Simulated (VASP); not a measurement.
**BeS in VASP: relaxing the cell**

Where does BeS built on the zincblende prototype come to rest with PBE? The results are then set beside those of the unnamed code from the same starts.

The runs shown are made with VASP 6.6.1. PAW datasets, plane waves, zero pressure. Spin-unpolarised throughout; all numbers are computed.

**Experimental background.**

A printed reference work, data compilation reports, for a bulk crystal of BeS at 300 K: lattice constant a 4.865 Å.

How close the calculation comes is told below.

## (1) The system as given

The symmetry is F-43m (No. 216, cubic); a = 4.432 Å in the conventional setting, 10.88 Å³ an atom. Near Be stand 4 S at 1.92 Å; near S stand 4 Be at 1.92 Å.

As a file:

```cif
data_structure
_symmetry_space_group_name_H-M 'P 1'
_symmetry_Int_Tables_number 1
_cell_length_a 3.1339
_cell_length_b 3.1339
_cell_length_c 3.1339
_cell_angle_alpha 60.000
_cell_angle_beta 60.000
_cell_angle_gamma 60.000
_cell_volume 21.76
loop_
_atom_site_label
_atom_site_type_symbol
_atom_site_fract_x
_atom_site_fract_y
_atom_site_fract_z
_atom_site_occupancy
Be1 Be 0.00000 0.00000 0.00000 1
S1 S 0.25000 0.25000 0.25000 1
```

## (2) Relaxation with PBE

Input file INCAR:

```
ENCUT = 600.000000
SIGMA = 0.020000
EDIFF = 1.00e-07
EDIFFG = -5.00e-03
GGA = PE
PREC = Accurate
IBRION = 2
ISIF = 3
ISMEAR = -1
NBANDS = 11
NELM = 120
NSW = 40
LASPH = .TRUE.
LCHARG = .FALSE.
LWAVE = .FALSE.
LREAL = .FALSE.
```

Input file KPOINTS:

```
KPOINTS created by Atomic Simulation Environment
0
Gamma
10 10 10
0 0 0
```

Input file POSCAR:

```
Be S
 1.0000000000000000
     0.0000000000000000    2.2159858032000002    2.2159858032000002
     2.2159858032000002    0.0000000000000000    2.2159858032000002
     2.2159858032000002    2.2159858032000002    0.0000000000000000
 Be  S
   1   1
Cartesian
  0.0000000000000000  0.0000000000000000  0.0000000000000000
  1.1079929016000001  1.1079929016000001  1.1079929016000001
```

Potentials: the recommended PBE PAW datasets, 8 valence electrons in the neutral cell.

Run with:

```console
> mpirun -np 1 vasp_std
```

The first run moved the cell so far that it was started again from its end, on a fresh basis. The second run's POSCAR:

```
Be S
 1.0000000000000000
     0.0000000000000000    2.4378116304233459    2.4378116304233459
     2.4378116304233459    0.0000000000000000    2.4378116304233459
     2.4378116304233459    2.4378116304233459   -0.0000000000000000
 Be  S
   1   1
Cartesian
  0.0000000000000000  0.0000000000000000  0.0000000000000000
  1.2189058152116730  1.2189058152116730  1.2189058152116730
```

The files below are the second run's.

Standard output, without the iteration lines:

```text
POSCAR found type information on POSCAR BeS
 POSCAR found :  2 types and       2 ions
 LDA part: xc-table for (Slater+PW92), standard interpolation
 POSCAR, INCAR and KPOINTS ok, starting setup
 FFT: planning ... GRIDC
 FFT: planning ... GRID_SOFT
 FFT: planning ... GRID
 WAVECAR not read
 WARNING: random wavefunctions but no delay for mixing, default for NELMDL
 entering main loop
 curvature:   0.00 expect dE= 0.000E+00 dE for cont linesearch  0.000E+00
 search vector abs. value=  0.103E-04
 bond charge predicted
 reached required accuracy - stopping structural energy minimisation
```

OSZICAR:

```text
N       E                     dE             d eps       ncg     rms          rms(c)
DAV:   1     0.233686477934E+02    0.23369E+02   -0.41998E+03  1034   0.701E+02
DAV:   2    -0.880200955596E+01   -0.32171E+02   -0.30790E+02  1308   0.125E+02
DAV:   3    -0.101724183906E+02   -0.13704E+01   -0.13678E+01  1378   0.261E+01
DAV:   4    -0.101804765433E+02   -0.80582E-02   -0.80562E-02  1253   0.223E+00
DAV:   5    -0.101805500761E+02   -0.73533E-04   -0.73531E-04  1371   0.216E-01    0.554E+00
DAV:   6    -0.100504480332E+02    0.13010E+00   -0.11896E-01  1196   0.163E+00    0.378E+00
DAV:   7    -0.100123279303E+02    0.38120E-01   -0.11246E-01  1286   0.176E+00    0.101E+00
DAV:   8    -0.100135798902E+02   -0.12520E-02   -0.65509E-03  1355   0.415E-01    0.139E-01
DAV:   9    -0.100136711764E+02   -0.91286E-04   -0.50029E-04  1269   0.142E-01    0.273E-02
DAV:  10    -0.100137182319E+02   -0.47056E-04   -0.77592E-05  1237   0.505E-02    0.108E-02
DAV:  11    -0.100137231970E+02   -0.49651E-05   -0.16483E-05  1305   0.212E-02    0.884E-03
DAV:  12    -0.100137234775E+02   -0.28052E-06   -0.42694E-07  1288   0.458E-03    0.240E-03
DAV:  13    -0.100137236246E+02   -0.14705E-06   -0.11309E-07  1205   0.183E-03    0.304E-03
DAV:  14    -0.100137235676E+02    0.56950E-07   -0.11290E-08   613   0.521E-04
   1 F= -.10013724E+02 E0= -.10013724E+02  d E =-.100137E+02
       N       E                     dE             d eps       ncg     rms          rms(c)
DAV:   1    -0.100137472829E+02   -0.23658E-04   -0.37226E-04  1085   0.101E-01    0.362E-02
DAV:   2    -0.100137302994E+02    0.16984E-04   -0.41071E-05  1267   0.305E-02    0.137E-02
DAV:   3    -0.100137279277E+02    0.23717E-05   -0.10822E-05  1210   0.154E-02    0.868E-03
DAV:   4    -0.100137276827E+02    0.24499E-06   -0.15753E-07  1016   0.266E-03    0.708E-03
DAV:   5    -0.100137269990E+02    0.68372E-06   -0.12139E-07   643   0.196E-03    0.698E-04
DAV:   6    -0.100137270247E+02   -0.25717E-07   -0.67462E-09   541   0.764E-04
   2 F= -.10013727E+02 E0= -.10013727E+02  d E =-.345712E-05
```

Parts of OUTCAR:

```text
k-points           NKPTS =     47   k-points in BZ     NKDIM =     47   number of bands    NBANDS=     11

   NELECT =       8.0000    total number of electrons

   dimension x,y,z NGX =    28 NGY =   28 NGZ =   28
   dimension x,y,z NGXF=    56 NGYF=   56 NGZF=   56

  energy-cutoff  :      600.00
  volume of cell :       29.00
      direct lattice vectors                 reciprocal lattice vectors
    -0.000000000  2.438512242  2.438512242    -0.205043055  0.205043055  0.205043055
     2.438512242 -0.000000000  2.438512242     0.205043055 -0.205043055  0.205043055
     2.438512242  2.438512242 -0.000000000     0.205043055  0.205043055 -0.205043055

 k-points in reciprocal lattice and weights: KPOINTS created by Atomic Simulation Env
   0.00000000  0.00000000  0.00000000       0.001
   0.10000000  0.00000000  0.00000000       0.008
   0.20000000  0.00000000  0.00000000       0.008
   0.30000000  0.00000000  0.00000000       0.008
   0.40000000  0.00000000  0.00000000       0.008
   0.50000000  0.00000000  0.00000000       0.004
   0.10000000  0.10000000  0.00000000       0.006
   0.20000000  0.10000000  0.00000000       0.024
[... 39 more k-points ...]

 E-fermi :   4.4327

 k-point     1 :       0.0000    0.0000    0.0000
  band No.  band energies     occupation
      1      -9.5780      2.00000
      2       4.0035      2.00000
      3       4.0035      2.00000
      4       4.0035      2.00000
      5       9.6796      0.00000
      6       9.6796      0.00000
      7       9.6796      0.00000
      8       9.7493      0.00000
      9      16.7843      0.00000
     10      16.7843      0.00000
     11      18.7470      0.00000

 k-point     2 :       0.1000    0.0000    0.0000
  band No.  band energies     occupation
      1      -9.4662      2.00000
      2       3.1933      2.00000
      3       3.8743      2.00000
      4       3.8743      2.00000
      5       9.5818      0.00000
      6       9.9143      0.00000
      7       9.9143      0.00000
      8      10.6679      0.00000
      9      16.2801      0.00000
     10      16.2801      0.00000
     11      18.6873      0.00000

 k-point     3 :       0.2000    0.0000    0.0000
  band No.  band energies     occupation
      1      -9.1479      2.00000
      2       1.5831      2.00000
      3       3.5795      2.00000
      4       3.5795      2.00000
      5       9.5354      0.00000
      6      10.3893      0.00000
      7      10.3893      0.00000
      8      12.3240      0.00000
      9      15.7889      0.00000
     10      15.7889      0.00000
     11      18.3545      0.00000

 k-point     4 :       0.3000    0.0000    0.0000
  band No.  band energies     occupation
      1      -8.6847      2.00000
      2      -0.0170      2.00000
      3       3.2766      2.00000
      4       3.2766      2.00000
      5       9.4834      0.00000
      6      10.6501      0.00000
      7      10.6501      0.00000
      8      13.8840      0.00000
      9      16.2184      0.00000
     10      16.2184      0.00000
     11      18.1124      0.00000

 k-point     5 :       0.4000    0.0000    0.0000
  band No.  band energies     occupation
      1      -8.2221      2.00000
      2      -1.2155      2.00000
      3       3.0661      2.00000
      4       3.0661      2.00000
      5       9.4395      0.00000
      6      10.6203      0.00000
      7      10.6203      0.00000
      8      14.8582      0.00000
      9      17.5987      0.00000
     10      17.5987      0.00000
     11      18.4630      0.00000

 k-point     6 :       0.5000    0.0000    0.0000
  band No.  band energies     occupation
      1      -8.0129      2.00000
      2      -1.6770      2.00000
      3       2.9921      2.00000
      4       2.9921      2.00000
      5       9.4221      0.00000
      6      10.5693      0.00000
      7      10.5693      0.00000
      8      15.1323      0.00000
      9      18.8659      0.00000
     10      18.8659      0.00000
     11      19.0459      0.00000

[... the tables of k-points 7 to 47 left out ...]

  Total       -0.0024923     -0.0024923     -0.0024923      0.0000000      0.0000000     -0.0000000
  in kB       -0.1376937     -0.1376937     -0.1376937      0.0000000      0.0000000     -0.0000000
  external PRESSURE =      -0.1376937 kB  Pullay stress =       0.0000000 kB

 POSITION                                       TOTAL-FORCE (eV/Angst)
 -----------------------------------------------------------------------------------
     -0.00000      2.43851      2.43851         0.000000      0.000000      0.000000
      1.21926      1.21926      1.21926        -0.000000     -0.000000     -0.000000
 -----------------------------------------------------------------------------------
    total drift:                               -0.000000     -0.000000      0.000000

  FREE ENERGIE OF THE ION-ELECTRON SYSTEM (eV)
  ---------------------------------------------------
  free  energy   TOTEN  =       -10.0137270247 eV

  energy  without entropy=      -10.0137270247  energy(sigma->0) =      -10.01372702
```

CONTCAR

```
Be S
   1.00000000000000
    -0.0000000000000000    2.4385122424299581    2.4385122424299581
     2.4385122424299581   -0.0000000000000000    2.4385122424299581
     2.4385122424299581    2.4385122424299581   -0.0000000000000000
  Be              S
     1     1
Direct
     1.0000000000000000    0.0000000000000000    0.0000000000000000
     0.2500000000000000    0.2500000000000000    0.2500000000000000

  0.00000000E+00  0.00000000E+00  0.00000000E+00
  0.00000000E+00  0.00000000E+00  0.00000000E+00
```

Hardware: 1 MPI rank of Intel Xeon 6975P-C, shared host.

The path of the relaxation:

| step | energy change (meV/atom) | largest force (eV/Å) | pressure (GPa) | volume (Å³/atom) |
| --- | --- | --- | --- | --- |
| 1 | 0.0 | 0.0000 | 0.07 | 14.488 |
| 2 | 0.0 | 0.0000 | -0.01 | 14.500 |

|  | before | after | change |
| --- | --- | --- | --- |
| a (Å) | 4.432 | 4.877 | +10.04 % |
| volume (Å³/atom) | 10.882 | 14.500 | +33.25 % |
| shortest distance (Å) | 1.919 | 2.112 | +10.04 % |
| space group | F-43m | F-43m | same |

## (3) What came out

| level | a (Å) | volume (Å³/atom) | space group | unnamed code: volume (Å³/atom) |
| --- | --- | --- | --- | --- |
| PBE | 4.877 | 14.500 | F-43m | 14.491 |

What this shows: The PBE run changed the volume by +33.3 % from its own start of 10.88 Å³/atom. A measured a is 4.865 Å (300 K; a printed reference work, data compilation); the misses are PBE +0.2 %. The two programs differ by at most 0.06 % in volume. Datasets and cutoffs are each program's own.

Time and hardware: the PBE relaxation behind this (2 atoms in its input) took 11 s of wall time on one MPI rank of Intel Xeon 6975P-C. The machine was shared with other jobs.
